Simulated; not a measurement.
input.yaml

```yaml
crystal:
  lattice:
    - [-2.4392984224, 2.4392984224, 1.3318569387]
    - [2.4392984224, -2.4392984224, 1.3318569387]
    - [2.4392984224, 2.4392984224, -1.3318569387]
  atoms:
    - { symbol: Pt, position: [0.0, 0.0, 0.0] }
    - { symbol: Pt, position: [0.75, 0.25, 0.5] }
hamiltonian:
  xc: blyp
  pseudopotentials:
    kind: paw
    paw:
      Pt: "pseudopotentials/Pt.paw"
basis:
  ecutwfc: 420
  fft_grid_basis: typed
kpoints:
  mp_grid: { grid: [13, 13, 9], shift: [0, 0, 0] }
magnetization:
  spin_polarized: false
scf:
  occupations: { method: fermi_dirac, width: 0.1 }
relax:
  max_steps: 60
  f_tol: 0.01
  cell: {}
output:
  write_density: true
  write_potential: true
  elf: true
  volumetric_format: npy
```

Output

```
Warning: crystal.symmetry: narrowed to the stabiliser of the k-point mesh — unitary ops 16 → 4; excluded 12 operations that carry a point of the 13×13×9 mesh (shift [0, 0, 0]) off the mesh (the run samples exactly the mesh kpoints.mp_grid names, as under crystal.symmetry.detect: false, and its converged state has the mesh's symmetry, not the crystal's; ε∞, the Born charges and the force constants of a linear response (`dielectric:` by the response, `phonons.method: dfpt`) are averaged over those of the crystal's operations that the state keeps within a tolerance, where `mesh_tensors`, `unaveraged_element` or `gamma_mean_max_change_ev_ang2` stands beside them; a row that `dielectric.field_direction` solves alone is averaged likewise, with nothing beside; a Γ-centred mesh of equal divisions is mapped onto itself by every operation and keeps the whole group, as does a half-shifted one under kpoints.further_shifts: images)
Engine: dft, x86_64-unknown-linux-gnu
Pseudopotentials: kind: paw
Pseudopotential: Pt, paw, valence charge 18, recommended cutoff 420 eV (normal) 
Functional definition: BLYP
  parameter beta = 0.0042
  parameter a = 0.04918
  parameter b = 0.132
  parameter c = 0.2533
  parameter d = 0.349
  exchange = b88_x(beta = beta)
  correlation = lyp_c(a = a, b = b, c = c, d = d)
Crystal: 2 atoms, lattice volume = 31.699 Å³
Basis set: ecut = 420 eV, 617 PW (Γ), exchange–correlation on 50×50×50 points (8 copies of the dense FFT grid, shifted against one another)
Bands: 22, of which v1, the nominal top of the filled ones, is band 18 counted from 1 (17 counted from 0)
Symmetry: 4 space group operations
k-points: 413 of 1521
Non-local potential: Pt, projectors of the file, l = 0: 3, l = 1: 2, l = 2: 2, l = 3: 1
PAW form: soft (Blöchl's): semilocal exchange-correlation on the pseudo side does not see the compensation charge
PAW frozen core: Pt, regenerated for the run's functional, and the local potential with it (the file was generated under x = pbe(κ = 0.804, μ = 0.2195149727645171), c = pbe(β = 0.06672455060314922))
PAW one-centre angular grid: Pt, 590 points (default); XC on 64 Gauss nodes
Initial density: superposition of atomic densities (neutral atoms: chi_scale 0, normalization atom), corrected by the library's trained network
Initial wavefunctions: pseudopotential atomic-orbital guess
Functional: x = b88, c = lyp
SCF iter   1: F=—  HF=-25097.422486 eV  |F-HF|=—  |Δ(HF+E_count)|=         —  Δρ=1.25e-2  dr2=4.83e-2  ethr=1.77e-3  ⟨swp⟩=5.2  Hψ=36517  notcnv=0
SCF iter   2: F=—  HF=-25097.415419 eV  |F-HF|=—  |Δ(HF+E_count)|=   7.07e-3  Δρ=7.04e-3  dr2=1.55e-2  ethr=1.34e-4  ⟨swp⟩=1.0  Hψ=12390  notcnv=0
SCF iter   3: F=—  HF=-25097.412135 eV  |F-HF|=—  |Δ(HF+E_count)|=   3.28e-3  Δρ=1.36e-3  dr2=4.53e-4  ethr=4.30e-5  ⟨swp⟩=2.0  Hψ=12847  notcnv=0
SCF iter   4: F=—  HF=-25097.412190 eV  |F-HF|=—  |Δ(HF+E_count)|=   5.50e-5  Δρ=2.28e-4  dr2=1.15e-5  ethr=1.26e-6  ⟨swp⟩=2.5  Hψ=13428  notcnv=0
SCF iter   5: F=—  HF=-25097.412199 eV  |F-HF|=—  |Δ(HF+E_count)|=   9.33e-6  Δρ=4.72e-5  dr2=3.86e-7  ethr=3.19e-8  ⟨swp⟩=2.2  Hψ=12426  notcnv=0
...
SCF 18 converged in 9 iterations: F = -25098.080712 eV  dr2 = 2.13e-17
relax step  18: F+E_penalty+E_count = -25098.08071214 eV  Δ(F+E_penalty+E_count) = -1.996e-4 eV  max|allowed force component| = 1.445e-3 eV/Å  Δτ_max = 0.0000 Å  P = -0.018 GPa  Ω = 35.700 Å³  stress off target by 3.71e-2 GPa  SCF on the basis re-selected at this cell (its energy is not comparable with the rows above)  (9 SCF iters)
basis re-selected at this cell: Δ(F+E_penalty+E_count) = -1.996e-4 eV, ΔP = +0.013 GPa vs the last step (what re-selecting the basis moved, of the pressure what is left beyond the Pulay correction that the steps carried, after the strain that the cell walked since its last selection, with what the two solves' SCF thresholds leave and, on support functions, any second-order correction that the steps lacked; it is no measure of the basis error at this ecutwfc). The dense FFT grid was sized anew with the basis: this SCF ran on 27×27×25 points, the steps before it on 27×27×24, so part of this shift can come from that change (see relax.cell in the input reference). This SCF's stress stands 3.71e-2 GPa from its target on what of the cell is left free (relax.cell.stress_tol is 5.00e-2 GPa) and its largest allowed force component is 1.44e-3 eV/Å (relax.f_tol is 1.00e-2 eV/Å): within both
SCF converged after 9 iterations
Free energy (F): -25098.080712 eV
Harris-Foulkes:  -25098.080712 eV  (|F-HF|=3.64e-12)
Internal energy: -25097.994382 eV  (E = F + TS)
E sigma→0 (E₀):  -25098.037547 eV
Entropy (-TS):   -0.086331 eV (-43.165 meV/atom)
Fermi energy:    19.264613 eV
--- Per-component energies (eV) ---
  E_band       = -390.305644
  E_kinetic    = 1273.445446
  E_local      = -3476.170038  (includes V_loc(G=0)·N_el)
  E_nonlocal   = 396.716169
  E_hartree    = 1291.580579
  E_xc         = -514.940312
  E_vxc        = -593.306910  (∫ρ·V_xc dr)
  E_paw        = -18967.774204  (= ΣΔE_a)
  E_vpaw       = -574.151827  (= ΣTr[D̂ρ^β])
  E_aug_tail   = 0.000359  (compensation charges beyond the density's cutoff)
  E_ewald      = -5101.131306
  E_core_change = 0.278925  (= ΣΔE_core)
  E_smearing   = -0.086331  (= −TS)
  E_closure    = 0.000000  (closes the sum)
  Σ components = -25098.080712   (vs F -25098.080712, Δ=0.00e0)
--- Forces (eV/Å), atoms counted from 1 ---
  atom   1  Pt    -0.00144455     0.00144455    -0.00000000
  atom   2  Pt     0.00144455    -0.00144455     0.00000000
  max |Σ_I F_I| component: 0.00e0 eV/Å
--- Stress (GPa, compression-positive) ---
       -0.016057       0.021066       0.012129
        0.021066      -0.016057       0.012129
        0.012129       0.012129      -0.021162
  P = ⅓ Tr σ = -0.0178 GPa (-0.178 kbar)
--- Band table (eV; the first three rows and the last of 413) ---
  k-point 0: bands = ["-78.9785", "-78.9389", "-33.2856", "-33.2315", "-33.1005", "-33.0463", "-32.9506", "-32.9342", "10.7191", "13.6448", "14.2229", "14.3221", "15.2403", "17.4788", "17.6239", "17.8460", "18.4545", "19.0159", "20.0815", "23.8425", "25.2370", "28.6961"]
  k-point 1: bands = ["-78.9773", "-78.9401", "-33.2766", "-33.2226", "-33.0988", "-33.0479", "-32.9618", "-32.9433", "10.9002", "13.7414", "14.0050", "14.6901", "15.2060", "17.1447", "17.3791", "18.2253", "18.7003", "18.7861", "19.8720", "22.7431", "25.7079", "29.7851"]
  k-point 2: bands = ["-78.9739", "-78.9435", "-33.2502", "-33.1971", "-33.0940", "-33.0525", "-32.9936", "-32.9693", "11.4249", "13.8022", "14.0944", "15.1048", "15.2366", "16.7688", "16.9867", "18.2370", "18.7245", "19.0875", "19.3438", "20.7854", "26.8815", "31.3146"]
  k-point 412: bands = ["-78.9590", "-78.9581", "-33.3038", "-33.2943", "-33.0838", "-33.0639", "-32.9209", "-32.9108", "13.1785", "13.2962", "15.0926", "15.3998", "17.2311", "17.2844", "17.4716", "17.5254", "18.3422", "18.5039", "18.7213", "19.3627", "23.3186", "23.8480"]
--- Relaxed structure (16 steps of the walk, 16 accepted, 2 SCFs on fresh bases) ---
  F+E_penalty+E_count = -25098.08071214 eV   max|allowed force component| = 1.445e-3 eV/Å   (the final SCF, on the basis selected at the relaxed cell)
  cell:  # Å, volume = 35.7002 Å³
    - [-2.2964660965022845, 2.663750625172083, 1.3622088615573293]
    - [2.663750625172083, -2.2964660965022845, 1.3622088615573293]
    - [2.548820625968664, 2.548820625968664, -0.6895265746514597]
  atoms:
    - { symbol: Pt, position: [0.013412213168923381, -0.013412213168923381, 6.168786457279799e-34] }
    - { symbol: Pt, position: [0.7365877868310766, 0.2634122131689235, 0.5] }
```

Time and hardware: the BLYP relaxation behind this (2 atoms in its input) took 97 s of wall time on 2 threads (processor not recorded). The program was a development build.
